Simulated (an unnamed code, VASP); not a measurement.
# Cross-check of SnO2 (rutile SnO2, size series) between VASP and the unnamed code

Aim: how closely do two programs agree when they are given the same cell, functional and k mesh? The cell is taken from a series of runs on this material, whose earlier steps may have relaxed, scaled, displaced or heated it; both programs get it as it stands.

Main program and level: unnamed code; plane waves, with VASP 6.6.1 beside it; PBE.

**1. Set-up**

The cell holds 48 atoms: 16 Sn and 32 O. Cell: a = 9.474 Å, b = 9.474 Å, c = 6.372 Å, α = 90.0°, β = 90.0°, γ = 90.0°. It derives from SnO2 (rutile), repeated 2×2×2. As first built, before any earlier steps moved the atoms or strained the cell (in the runner's words): rutile SnO2 (cell 4.737, 4.737, 3.186, 90, 90, 90), 2 x 2 x 2 conventional cells; ideal positions.

**2. VASP: single point, PBE, pair 1**

A single point takes one fixed geometry, so differences don't come from the geometry; what else differs is listed under the comparison.

Lines of VASP's logs that name or quote its potential files are left out.

File INCAR:

```
SYSTEM = SnO2
PREC = Accurate
ENCUT = 600
EDIFF = 1E-06
NELM = 120
ISMEAR = 0
SIGMA = 0.01
LREAL = Auto
ALGO = Normal
GGA = PE
NBANDS = 248
LORBIT = 11
LWAVE = .FALSE.
LCHARG = .FALSE.
ISIF = 2
LASPH = .TRUE.
GGA_COMPAT = .FALSE.
EFERMI = MIDGAP
KPAR = 2
```

File POSCAR:

```
SnO2
1.0
    9.4740000000      0.0000000000      0.0000000000
    0.0000000000      9.4740000000      0.0000000000
    0.0000000000      0.0000000000      6.3720000000
Sn O
16 32
Direct
    0.0000000000      0.0000000000      0.0000000000
    0.2500000000      0.2500000000      0.2500000000
    0.0000000000      0.0000000000      0.5000000000
    0.2500000000      0.2500000000      0.7500000000
    0.0000000000      0.5000000000      0.0000000000
    0.2500000000      0.7500000000      0.2500000000
    0.0000000000      0.5000000000      0.5000000000
    0.2500000000      0.7500000000      0.7500000000
    0.5000000000      0.0000000000      0.0000000000
    0.7500000000      0.2500000000      0.2500000000
    0.5000000000      0.0000000000      0.5000000000
    0.7500000000      0.2500000000      0.7500000000
    0.5000000000      0.5000000000      0.0000000000
    0.7500000000      0.7500000000      0.2500000000
    0.5000000000      0.5000000000      0.5000000000
    0.7500000000      0.7500000000      0.7500000000
    0.1535000000      0.1535000000      0.0000000000
    0.3465000000      0.3465000000      0.0000000000
    0.0965000000      0.4035000000      0.2500000000
    0.4035000000      0.0965000000      0.2500000000
    0.1535000000      0.1535000000      0.5000000000
    0.3465000000      0.3465000000      0.5000000000
    0.0965000000      0.4035000000      0.7500000000
    0.4035000000      0.0965000000      0.7500000000
    0.1535000000      0.6535000000      0.0000000000
    0.3465000000      0.8465000000      0.0000000000
    0.0965000000      0.9035000000      0.2500000000
    0.4035000000      0.5965000000      0.2500000000
    0.1535000000      0.6535000000      0.5000000000
    0.3465000000      0.8465000000      0.5000000000
    0.0965000000      0.9035000000      0.7500000000
    0.4035000000      0.5965000000      0.7500000000
    0.6535000000      0.1535000000      0.0000000000
    0.8465000000      0.3465000000      0.0000000000
    0.5965000000      0.4035000000      0.2500000000
    0.9035000000      0.0965000000      0.2500000000
    0.6535000000      0.1535000000      0.5000000000
    0.8465000000      0.3465000000      0.5000000000
    0.5965000000      0.4035000000      0.7500000000
    0.9035000000      0.0965000000      0.7500000000
    0.6535000000      0.6535000000      0.0000000000
    0.8465000000      0.8465000000      0.0000000000
    0.5965000000      0.9035000000      0.2500000000
    0.9035000000      0.5965000000      0.2500000000
    0.6535000000      0.6535000000      0.5000000000
    0.8465000000      0.8465000000      0.5000000000
    0.5965000000      0.9035000000      0.7500000000
    0.9035000000      0.5965000000      0.7500000000
```

File KPOINTS:

```
Automatic mesh
0
Gamma
1 1 2
0 0 0
```

The projector-augmented-wave data sets are Sn_d and O (PBE family, release 64).

Run with:

```
mpirun -np 8 vasp_std
```

Numbers of over 12 decimals in the logs are rounded to 6 here.

The log of the run:

```text
[banner, memory and clock lines left out]
running    8 mpi-ranks, on    1 nodes
[...]
|                                                                             |
|           W    W    AA    RRRRR   N    N  II  N    N   GGGG   !!!           |
|           W    W   A  A   R    R  NN   N  II  NN   N  G    G  !!!           |
|           W    W  A    A  R    R  N N  N  II  N N  N  G       !!!           |
|           W WW W  AAAAAA  RRRRR   N  N N  II  N  N N  G  GGG   !            |
|           WW  WW  A    A  R   R   N   NN  II  N   NN  G    G                |
|           W    W  A    A  R    R  N    N  II  N    N   GGGG   !!!           |
|                                                                             |
|     For optimal performance we recommend to set                             |
|       NCORE = 2 up to number-of-cores-per-socket                            |
|     NCORE specifies how many cores store one orbital (NPAR=cpu/NCORE).      |
|     This setting can greatly improve the performance of VASP for DFT.       |
|     The default, NCORE=1 might be grossly inefficient on modern             |
|     multi-core architectures or massively parallel machines. Do your        |
|     Unfortunately you need to use the default for GW and RPA                |
|     calculations (for HF NCORE is supported but not extensively tested      |
|     yet).                                                                   |
|                                                                             |

 LDA part: xc-table for (Slater+PW92), standard interpolation
 POSCAR, INCAR and KPOINTS ok, starting setup
[...]
entering main loop
       N       E                     dE             d eps       ncg     rms          rms(c)
DAV:   1     0.951694018543E+04    0.95169E+04   -0.17150E+05  1048   0.294E+03
DAV:   2     0.222201373007E+04   -0.72949E+04   -0.69134E+04   992   0.942E+02
DAV:   3    -0.224981845677E+02   -0.22445E+04   -0.20941E+04  1040   0.366E+02
DAV:   4    -0.331908256592E+03   -0.30941E+03   -0.30262E+03  1160   0.145E+02
[...]
DAV:  13    -0.297116262152E+03    0.25766E-04   -0.15649E-04  1392   0.820E-02    0.794E-03
DAV:  14    -0.297116260561E+03    0.15911E-05   -0.23274E-05  1136   0.134E-02    0.518E-03
DAV:  15    -0.297116260225E+03    0.33639E-06   -0.53901E-07   624   0.503E-03
   1 F= -.29711626E+03 E0= -.29711626E+03  d E =0.000000E+00
```

Parts of OUTCAR (step 2):

```text
  Total       37.0930621     37.0930621     47.8775272      0.0000000      0.0000000      0.0000000
  in kB      103.9108127    103.9108127    134.1219214      0.0000000      0.0000000      0.0000000
  external PRESSURE =     113.9811822 kB  Pullay stress =       0.0000000 kB

 POSITION                                       TOTAL-FORCE (eV/Angst)
 -----------------------------------------------------------------------------------
      0.00000      0.00000      0.00000         0.000000      0.000000      0.000000
      2.36850      2.36850      1.59300         0.000000      0.000000      0.000000
      0.00000      0.00000      3.18600         0.000000      0.000000      0.000000
      2.36850      2.36850      4.77900         0.000000      0.000000      0.000000
      0.00000      4.73700      0.00000         0.000000      0.000000      0.000000
      2.36850      7.10550      1.59300         0.000000      0.000000      0.000000
      0.00000      4.73700      3.18600         0.000000      0.000000      0.000000
      2.36850      7.10550      4.77900         0.000000      0.000000      0.000000
      4.73700      0.00000      0.00000         0.000000      0.000000      0.000000
      7.10550      2.36850      1.59300         0.000000      0.000000      0.000000
      4.73700      0.00000      3.18600         0.000000      0.000000      0.000000
      7.10550      2.36850      4.77900         0.000000      0.000000      0.000000
      4.73700      4.73700      0.00000         0.000000      0.000000      0.000000
      7.10550      7.10550      1.59300         0.000000      0.000000      0.000000
[...]
-----------------------------------------------------------------------------------
    total drift:                               -0.000000      0.000000      0.000000

  FREE ENERGIE OF THE ION-ELECTRON SYSTEM (eV)
  ---------------------------------------------------
  free  energy   TOTEN  =      -297.1162602247 eV

  energy  without entropy=     -297.1162602247  energy(sigma->0) =     -297.11626022

[... 3 further parts left out ...]
[key lines of the parts left out:]
E-fermi :   6.7934
```

The run ends at a pressure of 11.40 GPa, with forces up to 0.26 eV/Å.

**3. The unnamed code: single point, PBE, pair 1**

The unnamed code runs on its default PAW (the set named soft_2) files.

The same cell, functional and mesh now go to the unnamed code, which takes its cutoff from its data sets.

File input.yaml:

```yaml
crystal:
  lattice:
    - [9.474, 0.0, 0.0]
    - [0.0, 9.474, 0.0]
    - [0.0, 0.0, 6.372]
  atoms:
    - { symbol: Sn, position: [0.0, 0.0, 0.0] }
    - { symbol: Sn, position: [0.25, 0.25, 0.25] }
    - { symbol: O, position: [0.1535, 0.1535, 0.0] }
    - { symbol: O, position: [0.3465, 0.3465, 0.0] }
    - { symbol: O, position: [0.0965, 0.4035, 0.25] }
    - { symbol: O, position: [0.4035, 0.0965, 0.25] }
    - { symbol: Sn, position: [0.0, 0.0, 0.5] }
    - { symbol: Sn, position: [0.25, 0.25, 0.75] }
    - { symbol: O, position: [0.1535, 0.1535, 0.5] }
    - { symbol: O, position: [0.3465, 0.3465, 0.5] }
    - { symbol: O, position: [0.0965, 0.4035, 0.75] }
    - { symbol: O, position: [0.4035, 0.0965, 0.75] }
    - { symbol: Sn, position: [0.0, 0.5, 0.0] }
    - { symbol: Sn, position: [0.25, 0.75, 0.25] }
    - { symbol: O, position: [0.1535, 0.6535, 0.0] }
    - { symbol: O, position: [0.3465, 0.8465, 0.0] }
    - { symbol: O, position: [0.0965, 0.9035, 0.25] }
    - { symbol: O, position: [0.4035, 0.5965, 0.25] }
    - { symbol: Sn, position: [0.0, 0.5, 0.5] }
    - { symbol: Sn, position: [0.25, 0.75, 0.75] }
    - { symbol: O, position: [0.1535, 0.6535, 0.5] }
    - { symbol: O, position: [0.3465, 0.8465, 0.5] }
    - { symbol: O, position: [0.0965, 0.9035, 0.75] }
    - { symbol: O, position: [0.4035, 0.5965, 0.75] }
    - { symbol: Sn, position: [0.5, 0.0, 0.0] }
    - { symbol: Sn, position: [0.75, 0.25, 0.25] }
    - { symbol: O, position: [0.6535, 0.1535, 0.0] }
    - { symbol: O, position: [0.8465, 0.3465, 0.0] }
    - { symbol: O, position: [0.5965, 0.4035, 0.25] }
    - { symbol: O, position: [0.9035, 0.0965, 0.25] }
    - { symbol: Sn, position: [0.5, 0.0, 0.5] }
    - { symbol: Sn, position: [0.75, 0.25, 0.75] }
    - { symbol: O, position: [0.6535, 0.1535, 0.5] }
    - { symbol: O, position: [0.8465, 0.3465, 0.5] }
    - { symbol: O, position: [0.5965, 0.4035, 0.75] }
    - { symbol: O, position: [0.9035, 0.0965, 0.75] }
    - { symbol: Sn, position: [0.5, 0.5, 0.0] }
    - { symbol: Sn, position: [0.75, 0.75, 0.25] }
    - { symbol: O, position: [0.6535, 0.6535, 0.0] }
    - { symbol: O, position: [0.8465, 0.8465, 0.0] }
    - { symbol: O, position: [0.5965, 0.9035, 0.25] }
    - { symbol: O, position: [0.9035, 0.5965, 0.25] }
    - { symbol: Sn, position: [0.5, 0.5, 0.5] }
    - { symbol: Sn, position: [0.75, 0.75, 0.75] }
    - { symbol: O, position: [0.6535, 0.6535, 0.5] }
    - { symbol: O, position: [0.8465, 0.8465, 0.5] }
    - { symbol: O, position: [0.5965, 0.9035, 0.75] }
    - { symbol: O, position: [0.9035, 0.5965, 0.75] }
kpoints:
  mp_grid: { grid: [1, 1, 2] }
hamiltonian:
  xc: pbe
scf:
  occupations: { method: fixed }
output:
  forces: true
  stress: true
  populations: true
  dos:
    method: { smearing: { sigma: 0.08 } }
    de: 0.1
    projected: { site_lists: { O: [O], Sn: [Sn] } }
  eigenvalues: true
  write_density: true
  write_potential: true
  volumetric_format: npy
```

Run with:

```
dft run input.yaml --threads 8 --pin off --max-ram 15872MiB --backend cpu --events-out ev --progress --plain --runs-dir out
```

The log of the run:

```text
Engine: dft, aarch64-unknown-linux-gnu
Pseudopotentials: kind: paw
Pseudopotential: Sn, paw, valence charge 14, recommended cutoff 420 eV (normal), Sn.paw
Pseudopotential: O, paw, valence charge 6, recommended cutoff 420 eV (normal), O.paw
Functional definition: PBE
  parameter kappa = 0.804
  parameter beta = 0.066725
  exchange = pbe_x(kappa = kappa, mu = beta*pi^2/3)
  correlation = pbe_c(beta = beta)
Crystal: 48 atoms, lattice volume = 571.930 Å³
Basis set: ecut = 420 eV, 11173 PW (Γ), exchange–correlation on 128×128×90 points (8 copies of the dense FFT grid, shifted against one another)
Bands: 256, of which v1, the nominal top of the filled ones, is band 208 counted from 1 (207 counted from 0)
Symmetry: 128 space group operations
Space group: P42/mnm (ITA 136), of the structure as read, at distance tolerance 8.3e-5 Å
k-points: 2
Non-local potential: Sn, projectors of the file, l = 0: 2, l = 1: 2, l = 2: 2, l = 3: 2
Non-local potential: O, projectors of the file, l = 0: 2, l = 1: 2, l = 2: 1
PAW form: soft (Blöchl's): semilocal exchange-correlation on the pseudo side does not see the compensation charge
PAW one-centre angular grid: Sn, 590 points (default); XC on 64 Gauss nodes
PAW one-centre angular grid: O, 110 points (default); XC on 64 Gauss nodes
Initial density: superposition of atomic densities (neutral atoms: chi_scale 0, normalization atom), corrected by the library's trained network
Initial wavefunctions: pseudopotential atomic-orbital guess
Functional: x = pbe(κ = 0.804, μ = 0.219515), c = pbe(β = 0.066725)
SCF iter   1: F=—  HF=-114542.391809 eV  |F-HF|=—  |Δ(HF+E_count)|=         —  Δρ=1.14e-3  dr2=2.05e-3  ethr=1.77e-3  ⟨swp⟩=4.0  Hψ=1844  notcnv=0  defer=87
preconditioner: auto → Resta (q_TF=auto, 2.587 Å⁻¹)  ε∞=3.6  [insulator: Δε(μ)=1.287 eV  Ē_g=19.754 eV  n_scr=176 (ndim 8)  ℏωp=31.7 eV  f_vac=0.027  ε∞_Penn≈3.6]
SCF iter   2: F=—  HF=-114542.404046 eV  |F-HF|=—  |Δ(HF+E_count)|=   1.22e-2  Δρ=6.28e-4  dr2=9.02e-4  ethr=4.93e-7  ⟨swp⟩=3.0  Hψ=1132  notcnv=0  defer=89
SCF iter   3: F=—  HF=-114542.406662 eV  |F-HF|=—  |Δ(HF+E_count)|=   2.62e-3  Δρ=4.20e-4  dr2=7.79e-4  ethr=2.17e-7  ⟨swp⟩=2.0  Hψ=854  notcnv=0  defer=89
SCF iter   4: F=—  HF=-114542.406422 eV  |F-HF|=—  |Δ(HF+E_count)|=   2.40e-4  Δρ=1.26e-4  dr2=7.48e-5  ethr=1.87e-7  ⟨swp⟩=2.0  Hψ=622  notcnv=0  defer=85
SCF iter   5: F=—  HF=-114542.406358 eV  |F-HF|=—  |Δ(HF+E_count)|=   6.36e-5  Δρ=1.95e-5  dr2=1.38e-6  ethr=1.80e-8  ⟨swp⟩=3.0  Hψ=909  notcnv=0  defer=81
SCF iter   6: F=—  HF=-114542.406360 eV  |F-HF|=—  |Δ(HF+E_count)|=   1.79e-6  Δρ=9.26e-6  dr2=4.35e-7  ethr=3.31e-10  ⟨swp⟩=2.0  Hψ=644  notcnv=0  defer=81
SCF iter   7: F=-114542.406360 eV  HF=-114542.406360 eV  |F-HF|=4.40e-8  |Δ(HF+E_count)|=   7.16e-8  Δρ=2.98e-6  dr2=5.00e-8  ethr=2.40e-11  ⟨swp⟩=16.5  Hψ=3988  notcnv=0
SCF 1 converged in 7 iterations: F = -114542.406360 eV  dr2 = 5.00e-8
  greatest PAW one-centre occupation: 0.996 electrons in one spin orbital (limit 2), on the Sn atom at site 42 (counted from 0), in its partial waves of l = 2
SCF converged after 7 iterations
Free energy (F): -114542.406360 eV
Harris-Foulkes:  -114542.406360 eV  (|F-HF|=4.40e-8)
Internal energy: -114542.406360 eV  (E = F + TS)
E sigma→0 (E₀):  -114542.406360 eV
Fermi energy:    9.545743 eV
--- Per-component energies (eV) ---
  E_band       = -911.162419
  E_kinetic    = 8683.351370
  E_local      = -22877.011540  (includes V_loc(G=0)·N_el)
  E_nonlocal   = 1079.925200
  E_hartree    = 11926.479724
  E_xc         = -8438.883428
  E_vxc        = -4511.689966  (∫ρ·V_xc dr)
  E_paw        = -71445.633135  (= ΣΔE_a)
  E_vpaw       = -7138.782210  (= ΣTr[D̂ρ^β])
  E_aug_tail   = 0.080197  (compensation charges beyond the density's cutoff)
  E_ewald      = -33470.714747
  E_smearing   = -0.000000  (= −TS)
  E_closure    = -0.000000  (closes the sum)
  Σ components = -114542.406360   (vs F -114542.406360, Δ=0.00e0)
--- Forces (eV/Å), atoms counted from 1 ---
  atom   1  Sn     0.00000000    -0.00000000     0.00000000
  atom   2  Sn     0.00000000     0.00000000     0.00000000
  atom   3  O     -0.16867179    -0.16867179    -0.00000000
  atom   4  O      0.16867179     0.16867179    -0.00000000
  atom   5  O      0.16867179    -0.16867179     0.00000000
  atom   6  O     -0.16867179     0.16867179     0.00000000
  atom   7  Sn     0.00000000    -0.00000000     0.00000000
  atom   8  Sn    -0.00000000    -0.00000000    -0.00000000
  atom   9  O     -0.16867179    -0.16867179     0.00000000
  atom  10  O      0.16867179     0.16867179    -0.00000000
  atom  11  O      0.16867179    -0.16867179     0.00000000
  atom  12  O     -0.16867179     0.16867179     0.00000000
  atom  13  Sn     0.00000000    -0.00000000     0.00000000
  atom  14  Sn     0.00000000     0.00000000     0.00000000
  atom  15  O     -0.16867179    -0.16867179    -0.00000000
  atom  16  O      0.16867179     0.16867179     0.00000000
  atom  17  O      0.16867179    -0.16867179    -0.00000000
  atom  18  O     -0.16867179     0.16867179    -0.00000000
  atom  19  Sn     0.00000000    -0.00000000    -0.00000000
  atom  20  Sn    -0.00000000     0.00000000     0.00000000
  atom  21  O     -0.16867179    -0.16867179    -0.00000000
  atom  22  O      0.16867179     0.16867179    -0.00000000
  atom  23  O      0.16867179    -0.16867179    -0.00000000
  atom  24  O     -0.16867179     0.16867179     0.00000000
[...]
atom  41  O      0.16867179    -0.16867179     0.00000000
  atom  42  O     -0.16867179     0.16867179    -0.00000000
  atom  43  Sn     0.00000000    -0.00000000     0.00000000
  atom  44  Sn     0.00000000    -0.00000000     0.00000000
  atom  45  O     -0.16867179    -0.16867179     0.00000000
  atom  46  O      0.16867179     0.16867179     0.00000000
  atom  47  O      0.16867179    -0.16867179    -0.00000000
  atom  48  O     -0.16867179     0.16867179     0.00000000
  max |Σ_I F_I| component: 1.64e-15 eV/Å
--- Stress (GPa, compression-positive) ---
       10.085680       0.000000       0.000000
        0.000000      10.085680       0.000000
       -0.000000       0.000000      12.694920
  P = ⅓ Tr σ = 10.9554 GPa (109.554 kbar)
--- Band table (eV) ---
  k-point 0: bands = [... 204 lower, 8.9117, 8.9117, 8.9117, 9.5457, 10.8246, 13.9987, 13.9987, 13.9987, ... 44 higher]
  k-point 1: bands = [... 204 lower, 8.7138, 8.7138, 9.0443, 9.0443, 13.4014, 13.4014, 14.7273, 14.7273, ... 44 higher]
--- Löwdin populations: 48 sites ---
  site symbol       q [e]
     0     Sn     12.2427
     1     Sn     12.2427
     2      O      6.8123
     3      O      6.8123
     4      O      6.8123
     5      O      6.8123
     6     Sn     12.2427
     7     Sn     12.2427
     8      O      6.8123
     9      O      6.8123
    10      O      6.8123
    11      O      6.8123
    12     Sn     12.2427
    13     Sn     12.2427
    14      O      6.8123
    15      O      6.8123
    16      O      6.8123
    17      O      6.8123
    18     Sn     12.2427
    19     Sn     12.2427
    20      O      6.8123
    21      O      6.8123
    22      O      6.8123
    23      O      6.8123
[...]
40      O      6.8123
    41      O      6.8123
    42     Sn     12.2427
    43     Sn     12.2427
    44      O      6.8123
    45      O      6.8123
    46      O      6.8123
    47      O      6.8123
  spilling = 0.005106 (of n_electrons = 416.000000)
```

It took 6.9 s on 8 threads of Arm Neoverse V1, shared host.

**4. Side by side**

Known differences besides the potentials themselves: fixed occupations in the unnamed code, narrow Gaussian smearing in VASP; the cutoff is 420 eV in the unnamed code and 600 eV in VASP (PREC = Accurate, projectors in real space). Total energies have different zeros and are not compared.

Both answers:

```tsv
quantity	unnamed code	VASP	difference
pressure (GPa)	10.96	11.40	-0.44
gap on the k mesh (eV)	1.279	1.270	+0.009
```

Forces on 7 of the 48 atoms, those with the largest forces and the largest differences (eV/Å; atoms numbered as in POSCAR):

```tsv
atom	unnamed code x, y, z	VASP x, y, z
O26	0.169, 0.169, 0.000	0.183, 0.183, 0.000
O27	0.169, -0.169, 0.000	0.183, -0.183, 0.000
O28	-0.169, 0.169, 0.000	-0.183, 0.183, 0.000
O29	-0.169, -0.169, 0.000	-0.183, -0.183, 0.000
O30	0.169, 0.169, 0.000	0.183, 0.183, 0.000
O31	0.169, -0.169, 0.000	0.183, -0.183, 0.000
O32	-0.169, 0.169, 0.000	-0.183, 0.183, 0.000
```

The forces differ by 9.8 meV/Å r.m.s., which is 8.0 % of the r.m.s. force of 0.122 eV/Å (both taken over all components). A gap on the mesh is an upper bound, since the band edges may lie between its points.

[end of part 1 of 3]

[Lines on the potential files, build, host, timing and source positions are cut from VASP's logs without a mark.]

[Logs are printed without paths, hosts, clocks, repeated set-up lines and the standing remarks that a program may print on its own settings, such as how far it seeks lower states.]

[Hosts, paths, dates, database ids (printed as entryN), source tags and the programs' standing remarks are cut or masked in the printed files.]

[VASP runs that did not converge can be left out without a line of their own.]
